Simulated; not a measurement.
## ZrO₂: Electric field gradients

The cell is a diffraction structure from the COD, its atoms then relaxed with PBE in this cell.

Space group P2_1/c (No. 14); a = 5.1477, b = 5.2096, c = 5.3164 Å, β = 99.21°.

| site | Wyckoff | site symmetry | x | y | z |
| --- | --- | --- | --- | --- | --- |
| Zr | 4e | 1 | 0.2766 | 0.0422 | 0.2097 |
| O5 | 4e | 1 | 0.0710 | 0.3372 | 0.3405 |
| O9 | 4e | 1 | 0.4480 | 0.7578 | 0.4792 |

One atom of each set is listed.

The numbers come from a DFT calculation (r2SCAN, plane waves and PAW (field gradients read without the response of the frozen cores, which leaves them typically 4 to 6 % off), scalar-relativistic, 500 eV cutoff, Γ-centred 5×5×5 k-points, Fermi–Dirac smearing 0.02 eV).

Conventions: |V_zz| ≥ |V_yy| ≥ |V_xx|, η = (V_xx − V_yy)/V_zz, C_Q = eQV_zz/h.

91Zr: I = 5/2, Q = -176.0 mb; O-17: I = 5/2, Q = -25.58 mb. Nuclear quadrupole moments: year-2017 set (Pyykkö).

(1) Which values are expected at the nuclei?

## Answers

(1) 

```
site  atoms          first shell  V_zz (10²¹ V/m²)     η  C_Q (MHz)
  Zr      4   7 O at 2.05–2.25 Å              5.50  0.12      -23.4
  O5      4  3 Zr at 2.05–2.17 Å              1.08  0.87     -0.669
  O9      4  4 Zr at 2.15–2.25 Å              1.16  0.82     -0.720
```

Without spin–orbit coupling (the program notes it for Zr) the gradients can shift by some per cent, and by up to a factor of two, as the program warns.

Timing: the run behind this (12 atoms in its input) took 23 s of wall time on one thread of Intel Xeon 6975P-C (Granite Rapids), with a peak memory of 0.88 GiB. Command: `dft run input.yaml --threads 1 --pin off --max-ram 3072MiB --backend cpu --events-out ev --progress --plain --runs-dir out`. The host was shared, and the program was a development build.
